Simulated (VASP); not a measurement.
# InAs (F-43m) in VASP: notebook

Runs on InAs. Level: r2SCAN. Tasks: single point, relaxation of cell and atoms.

All numbers are computed with VASP 6.6.1; they aren't measurements. Logs are shortened: lines on timing, memory, paths and dates and some standing lists are left out, and cuts for length are marked.

**Measured values to compare with.**

From a printed reference work, data compilation, for a bulk crystal of InAs at 4.2 K: band gap 0.418 eV (direct).

The results are compared with them further down.

### Step 1. The cell of the first run

It takes space group F-43m (No. 216, cubic). The conventional cell has a = 6.108 Å, b = 6.108 Å, c = 6.108 Å, α = 90.00°, β = 90.00°, γ = 90.00°. Within 3.5 Å of In (site symmetry -43m) lie 4 As at 2.64 Å. Within 3.5 Å of As (site symmetry -43m) lie 4 In at 2.64 Å.

### Step 2. Single point, r2SCAN

The input, POSCAR:

```
InAs
1.0
    0.0000000000      3.0538508569      3.0538508569
    3.0538508569      0.0000000000      3.0538508569
    3.0538508569      3.0538508569      0.0000000000
In As
1 1
Direct
    0.0000000000      0.0000000000      0.0000000000
    0.2500000000      0.2500000000      0.2500000000
```

The input, INCAR.step1:

```
SYSTEM = InAs
PREC = Accurate
ENCUT = 550
ISMEAR = 0
SIGMA = 0.01
LREAL = .False.
LASPH = .True.
NELM = 120
NBANDS = 16
GGA = PE
ALGO = Normal
EDIFF = 1E-5
LWAVE = .True.
LCHARG = .False.
GGA_COMPAT = .False.
```

The input, INCAR.step2:

```
SYSTEM = InAs
PREC = Accurate
ENCUT = 550
EDIFF = 1E-6
ISMEAR = 0
SIGMA = 0.01
LREAL = .False.
LASPH = .True.
NELM = 120
ALGO = Normal
ISIF = 2
LWAVE = .False.
LCHARG = .False.
METAGGA = R2SCAN
LMIXTAU = .True.
NBANDS = 16
ISTART = 1
GGA_COMPAT = .False.
```

The input, KPOINTS:

```
regular mesh
0
Gamma
  6 6 6
  0 0 0
```

Potentials or basis: VASP PAW PBE potentials, release 64 (In_d, As).

Command:

```
cat potpaw_PBE.64/In_d/POTCAR potpaw_PBE.64/As/POTCAR > POTCAR
cp INCAR.step1 INCAR
mpirun -np 1 vasp_std > vasp.out
cp INCAR.step2 INCAR
mpirun -np 1 vasp_std > vasp.out
```

OUTCAR:

```text
SYSTEM = InAs
   PREC = Accurate
   ENCUT = 550
   EDIFF = 1E-6
   ISMEAR = 0
   LREAL = .False.
   LASPH = .True.
   NELM = 120
   ISIF = 2
   METAGGA = R2SCAN
   ISTART = 1

 ion  position               nearest neighbor table
   1  0.000  0.000  0.000-   2 2.64   2 2.64   2 2.64   2 2.64
   2  0.250  0.250  0.250-   1 2.64   1 2.64   1 2.64   1 2.64

  LATTYP: Found a face centered cubic cell.
 ALAT       =     6.1077017138

  Lattice vectors:

 A1 = (   0.0000000000,   3.0538508569,   3.0538508569)
 A2 = (   3.0538508569,   0.0000000000,   3.0538508569)
 A3 = (   3.0538508569,   3.0538508569,   0.0000000000)

Analysis of symmetry for initial positions (statically):
=====================================================================
 Subroutine PRICEL returns:
 Original cell was already a primitive cell.

 Routine SETGRP: Setting up the symmetry group for a
 face centered cubic supercell.

 Subroutine GETGRP returns: Found 24 space group operations
 (whereof 24 operations were pure point group operations)
 out of a pool of 48 trial point group operations.

The static configuration has the point symmetry T_d .

Analysis of symmetry for dynamics (positions and initial velocities):
=====================================================================
 Subroutine PRICEL returns:
 Original cell was already a primitive cell.

 Routine SETGRP: Setting up the symmetry group for a
 face centered cubic supercell.

 Subroutine GETGRP returns: Found 24 space group operations
 (whereof 24 operations were pure point group operations)
 out of a pool of 48 trial point group operations.

The dynamic configuration has the point symmetry T_d .

 Subroutine INISYM returns: Found 24 space group operations
 (whereof 24 operations are pure point group operations),
 and found     1 'primitive' translations

----------------------------------------------------------------------------------------

                                     Primitive cell

  volume of cell :      56.9605

  direct lattice vectors                    reciprocal lattice vectors
     0.000000000  3.053850857  3.053850857    -0.163727708  0.163727708  0.163727708
     3.053850857  0.000000000  3.053850857     0.163727708 -0.163727708  0.163727708
     3.053850857  3.053850857  0.000000000     0.163727708  0.163727708 -0.163727708

  length of vectors
     4.318797299  4.318797299  4.318797299     0.283584708  0.283584708  0.283584708

  position of ions in fractional coordinates (direct lattice)
     0.000000000  0.000000000  0.000000000
     0.250000000  0.250000000  0.250000000

  ion indices of the primitive-cell ions
   primitive index   ion index
                 1           1
                 2           2

----------------------------------------------------------------------------------------

 KPOINTS: regular mesh

Automatic generation of k-mesh.
 Grid dimensions read from file:
 generate k-points for:    6    6    6

 Generating k-lattice:

  Cartesian coordinates                     Fractional coordinates (reciprocal lattice)
    -0.027287951  0.027287951  0.027287951     0.166666667  0.000000000  0.000000000
     0.027287951 -0.027287951  0.027287951     0.000000000  0.166666667  0.000000000
     0.027287951  0.027287951 -0.027287951     0.000000000  0.000000000  0.166666667

  Length of vectors
     0.047264118  0.047264118  0.047264118

  Shift w.r.t. Gamma in fractional coordinates (k-lattice)
     0.000000000  0.000000000  0.000000000

 Subroutine IBZKPT returns following result:
 ===========================================

 Found     16 irreducible k-points:

 Following reciprocal coordinates:
            Coordinates               Weight
  0.000000  0.000000  0.000000      1.000000
  0.166667  0.000000  0.000000      8.000000
  0.333333  0.000000  0.000000      8.000000
  0.500000  0.000000  0.000000      4.000000
  0.166667  0.166667  0.000000      6.000000
  0.333333  0.166667  0.000000     24.000000
[... 8 lines left out ...]
 -0.333333  0.333333  0.166667     24.000000
 -0.333333  0.500000  0.166667     12.000000
   k-points           NKPTS =     16   k-points in BZ     NKDIM =     16   number of bands    NBANDS=     16
   number of dos      NEDOS =    301   number of ions     NIONS =      2
   total plane-waves  NPLWV =  46656
   dimension x,y,z NGX =    36 NGY =   36 NGZ =   36
   dimension x,y,z NGXF=    72 NGYF=   72 NGZF=   72
   ions per type =               1   1
   NGX,Y,Z   is equivalent  to a cutoff of  13.86, 13.86, 13.86 a.u.
   NGXF,Y,Z  is equivalent  to a cutoff of  27.72, 27.72, 27.72 a.u.
 SYSTEM =  InAs
   PREC   = accura    normal or accurate (medium, high low for compatibility)
   ISTART =      1    job   : 0-new  1-cont  2-samecut
   ICHARG =      0    charge: 1-file 2-atom 10-const
   ISPIN  =      1    spin polarized calculation?
   LNONCOLLINEAR =      F non collinear calculations
   LSORBIT =      F    spin-orbit coupling
   LASPH  =      T    aspherical Exc in radial PAW
   ENCUT  =  550.0 eV  40.42 Ry    6.36 a.u.   8.26  8.26  8.26*2*pi/ulx,y,z
   NELM   =    120;   NELMIN=  2; NELMDL=  0     # of ELM steps
   EDIFF  = 0.1E-05   stopping-criterion for ELM
   LREAL  =      F    real-space projection
   EDIFFG = 0.1E-04   stopping-criterion for IOM
   NSW    =      0    number of steps for IOM
   IBRION =     -1    ionic relax: 0-MD 1-quasi-New 2-CG
   NFREE  =      0    steps in history (QN), initial steepest desc. (CG)
   ISIF   =      2    stress and relaxation
   ISYM   =      2    0-nonsym 1-usesym 2-fastsym
   POTIM  = 0.5000    time-step for ionic-motion
   TEBEG  =    0.0;   TEEND  =   0.0 temperature during run
   PSTRESS=    0.0 pullay stress
   NELECT =      18.0000    total number of electrons
   NUPDOWN=      -1.0000    fix difference up-down
   EMIN   =  10.00;   EMAX   =-10.00  energy-range for DOS
   EFERMI =   0.00;   METHOD = LEGACY
   ISMEAR =     0;   SIGMA  =   0.01  broadening in eV -4-tet -1-fermi 0-gaus
   EFERMI_NEDOS =   21; number of points for ismear=-14 and -15
   IALGO  =     38    algorithm
   IMIX   =      4    mixing-type and parameters
     AMIX     =   0.40;   BMIX     =  1.00
     AMIX_MAG =   1.60;   BMIX_MAG =  1.00
  volume/ion in A,a.u.               =      28.48       192.19
  Fermi-wavevector in a.u.,A,eV,Ry     =   1.115085  2.107204 16.917672  1.243414
  Thomas-Fermi vector in A             =   2.251686
   LORBIT       =      0    0 simple, 1 ext, 2 COOP (PROOUT), +10 PAW based schemes
   METAGGA = R2SCAN    functional components
   LHFCALC =     F    Hartree Fock is set to
   AEXX    =    0.0000 exact exchange contribution
   IVDW    =     0    specifies the selected vdW correction
   LEPSILON=     F    determine dielectric tensor
   LRPA    =     F    only Hartree local field effects (RPA)
 non-spin polarized calculation
 Gauss-broadening in eV      SIGMA  =   0.01
  energy-cutoff  :      550.00
  volume of cell :       56.96
 maximum number of plane-waves:      1687
 NGX is ok and might be reduce to    36

 number of electron      18.0000002 magnetization

 Free energy of the ion-electron system (eV)
  ---------------------------------------------------
  ext. energy  EPLUGINS =         0.00000000
  ---------------------------------------------------
  free energy    TOTEN  =       -38.04551045 eV

  energy without entropy =      -38.04551045  energy(sigma->0) =      -38.04551045

 E-fermi :   4.0214     XC(G=0):  -9.5167

 val. band max:        3.9806213072   @ k =   0.0000   0.0000   0.0000
 cond. band min:       4.0625007899   @ k =   0.0000   0.0000   0.0000
 fundamental gap:      0.0818794827
 Fermi energy:         4.0214429154

 k-point     1 :       0.0000    0.0000    0.0000
  band No.  band energies     occupation
      1     -10.8241      2.00000
      2     -10.8241      2.00000
      3     -10.8241      2.00000
      4     -10.6897      2.00000
      5     -10.6897      2.00000
      6      -8.1234      2.00000
[... 8 lines left out ...]
     15      14.0745      0.00000
     16      14.0745      0.00000

 k-point     2 :       0.1667    0.0000    0.0000
  band No.  band energies     occupation
      1     -10.8567      2.00000
      2     -10.8145      2.00000
      3     -10.8145      2.00000
      4     -10.6896      2.00000
      5     -10.6896      2.00000
      6      -7.8415      2.00000
[... 8 lines left out ...]
     15      13.0196      0.00000
     16      13.0278      0.00000

 k-point     3 :       0.3333    0.0000    0.0000
  band No.  band energies     occupation
      1     -10.9161      2.00000
      2     -10.7983      2.00000
      3     -10.7983      2.00000
      4     -10.6862      2.00000
      5     -10.6862      2.00000
      6      -7.1456      2.00000
[... 8 lines left out ...]
     15      13.5158      0.00000
     16      13.5158      0.00000

 k-point     4 :       0.5000    0.0000    0.0000
  band No.  band energies     occupation
      1     -10.9436      2.00000
      2     -10.7921      2.00000
      3     -10.7921      2.00000
      4     -10.6826      2.00000
      5     -10.6826      2.00000
      6      -6.6727      2.00000
[... 8 lines left out ...]
     15      15.2508      0.00000
     16      15.2508      0.00000
[... 172 lines left out ...]
 k-point    14 :       0.5000    0.3333    0.1667
  band No.  band energies     occupation
      1     -10.9578      2.00000
      2     -10.7799      2.00000
      3     -10.7685      2.00000
      4     -10.7037      2.00000
      5     -10.6786      2.00000
      6      -6.6203      2.00000
[... 8 lines left out ...]
     15      15.0805      0.00000
     16      16.4531      0.00000

 k-point    15 :      -0.3333    0.3333    0.1667
  band No.  band energies     occupation
      1     -10.9704      2.00000
      2     -10.7788      2.00000
      3     -10.7601      2.00000
      4     -10.7002      2.00000
      5     -10.6820      2.00000
      6      -6.2596      2.00000
[... 8 lines left out ...]
     15      15.3572      0.00000
     16      16.2312      0.00000

 k-point    16 :      -0.3333    0.5000    0.1667
  band No.  band energies     occupation
      1     -10.9864      2.00000
      2     -10.7665      2.00000
      3     -10.7490      2.00000
      4     -10.7110      2.00000
      5     -10.6763      2.00000
      6      -6.1028      2.00000
[... 8 lines left out ...]
     15      16.0622      0.00000
     16      16.3911      0.00000

------------------------ aborting loop because EDIFF is reached ----------------------------------------

  FORCE on cell =-STRESS in cart. coord.  units (eV):
  Direction    XX          YY          ZZ          XY          YZ          ZX
  --------------------------------------------------------------------------------------
  -------------------------------------------------------------------------------------
  Total        0.0000460      0.0000460      0.0000460     -0.0000000     -0.0000000     -0.0000000
  in kB        0.0012943      0.0012943      0.0012943     -0.0000000     -0.0000000     -0.0000000
  external PRESSURE =       0.0012943 kB  Pullay stress =       0.0000000 kB

 VOLUME and BASIS-vectors are now :
 -----------------------------------------------------------------------------
  energy-cutoff  :      550.00
  volume of cell :       56.96
      direct lattice vectors                 reciprocal lattice vectors
     0.000000000  3.053850857  3.053850857    -0.163727708  0.163727708  0.163727708
     3.053850857  0.000000000  3.053850857     0.163727708 -0.163727708  0.163727708
     3.053850857  3.053850857  0.000000000     0.163727708  0.163727708 -0.163727708

 POSITION                                       TOTAL-FORCE (eV/Angst)
 -----------------------------------------------------------------------------------
      0.00000      0.00000      0.00000         0.000000      0.000000     -0.000000
      1.52693      1.52693      1.52693        -0.000000     -0.000000      0.000000
 -----------------------------------------------------------------------------------
    total drift:                               -0.000000     -0.000000     -0.000000

  FREE ENERGIE OF THE ION-ELECTRON SYSTEM (eV)
  ---------------------------------------------------
  free  energy   TOTEN  =       -38.0455104543 eV

  energy  without entropy=      -38.0455104543  energy(sigma->0) =      -38.04551045
```

Run time: 75 s. Hardware: 1 thread of Intel Xeon 8481C, shared host; peak memory 0.22 GiB.

Results:

```
Free energy            : -38.0455 eV
Pressure               : 0.0 GPa
Band gap on the k mesh : 0.08 eV
```

Caveat: semilocal functionals underestimate gaps, and a narrow one can read as zero; the PAW data sets were made with another functional, which shifts forces and pressure a little; spin-orbit coupling is left out, which moves the levels of the heavy elements.

### Step 3. Relaxation of cell and atoms, r2SCAN, target pressure 6 GPa, at which the enthalpy is minimised

This run uses another cell than the first one, of 27.49 Å³/atom.

The input, POSCAR:

```
InAs
1.0
    0.0000000000      3.0180000000      3.0180000000
    3.0180000000      0.0000000000      3.0180000000
    3.0180000000      3.0180000000      0.0000000000
In As
1 1
Direct
    0.0000000000      0.0000000000      0.0000000000
    0.2500000000      0.2500000000      0.2500000000
```

The input, INCAR.step1:

```
PREC = Accurate
ENCUT = 550
ISMEAR = 0
SIGMA = 0.01
LREAL = F
LASPH = T
NELM = 120
GGA = PE
ALGO = Normal
EDIFF = 1E-5
LWAVE = T
LCHARG = F
GGA_COMPAT = F
IBRION = 2
ISIF = 3
EDIFFG = -0.005
NELMIN = 4
NSW = 100
```

The input, INCAR.step2:

```
PREC = Accurate
ENCUT = 550
EDIFF = 1E-7
ISMEAR = 0
SIGMA = 0.01
LREAL = F
LASPH = T
NELM = 120
ALGO = Normal
ISIF = 3
LWAVE = F
LCHARG = F
METAGGA = R2SCAN
LMIXTAU = T
IBRION = 2
NSW = 80
EDIFFG = -0.005
PSTRESS = 60.0
ISTART = 1
GGA_COMPAT = F
NELMIN = 4
```

The input, KPOINTS:

```
regular mesh
0
Gamma
  6 6 6
```

Potentials or basis: VASP PAW PBE potentials, release 64 (In_d, As).

Command:

```
cat potpaw_PBE.64/In_d/POTCAR potpaw_PBE.64/As/POTCAR > POTCAR
cp INCAR.step1 INCAR
mpirun -np 1 vasp_std > vasp.out
cp INCAR.step2 INCAR
mpirun -np 1 vasp_std > vasp.out
```

It took 5.2 min on 1 thread of Intel Xeon 8481C, shared host; peak memory 0.23 GiB.

Results (log left out):

```
Free energy                                                : -37.9657 eV
Relaxed volume                                             : 26.18 Å³/atom
Relaxed cell                                               : a = 4.199 Å, b = 4.199 Å, c = 4.199 Å, α = 60.00°, β = 60.00°, γ = 60.00°
Space group after relaxing (to 0.1 Å)                      : F-43m (No. 216)
Energy change on relaxing (the run minimises the enthalpy) : +32.9 meV/atom
Ionic steps                                                : 3
Pressure after relaxing                                    : 6.0 GPa
Band gap on the k mesh                                     : 0.55 eV
```

Step by step:
```
step  energy change (eV)  largest force (eV/Å)  pressure (GPa)  volume (Å³)
   1              0.0000                0.0000            2.25        54.98
   2              0.1834                0.0000           10.26        50.01
   3              0.0659                0.0000            5.98        52.36
```

Final structure:
```xyz
2
Lattice="0.0000 2.9692 2.9692 2.9692 0.0000 2.9692 2.9692 2.9692 0.0000" Properties=species:S:1:pos:R:3 pbc="T T T"
In    0.0000    0.0000    0.0000
As    1.4846    1.4846    1.4846
```

Levels at points of the mesh, in eV from the valence-band top:
| k point | band 5 | band 6 | band 7 | band 8 | band 9 | band 10 | band 11 | band 12 | band 13 |
| --- | --- | --- | --- | --- | --- | --- | --- | --- | --- |
| (0.00, 0.00, 0.00) | -14.80 | -12.68 | 0.00 | 0.00 | 0.00 | 0.55 | 4.29 | 4.29 | 4.29 |
| (0.50, 0.00, 0.00) | -14.79 | -10.95 | -6.18 | -1.10 | -1.10 | 1.46 | 5.07 | 5.07 | 7.36 |
| (0.50, 0.50, 0.00) | -14.77 | -10.32 | -6.19 | -2.59 | -2.59 | 1.73 | 2.36 | 10.23 | 10.35 |

Caveat: the cell is relaxed towards a set pressure, so the run minimises the enthalpy, not the energy; semilocal functionals underestimate gaps, and a narrow one can read as zero; the PAW data sets were made with another functional, which shifts forces and pressure a little; spin-orbit coupling is left out, which moves the levels of the heavy elements. r2SCAN opens gaps a little over a GGA but as a rule still falls short of measured ones.

### Step 4. Comparison with measurements

Step 2. Measured gap of InAs: 0.418 eV (direct; 4.2 K; a printed reference work, data compilation). This calculation gives 0.08 eV (-0.34 eV). Spin-orbit coupling on As, In is left out. The value is that of r2SCAN, without temperature or zero-point motion.
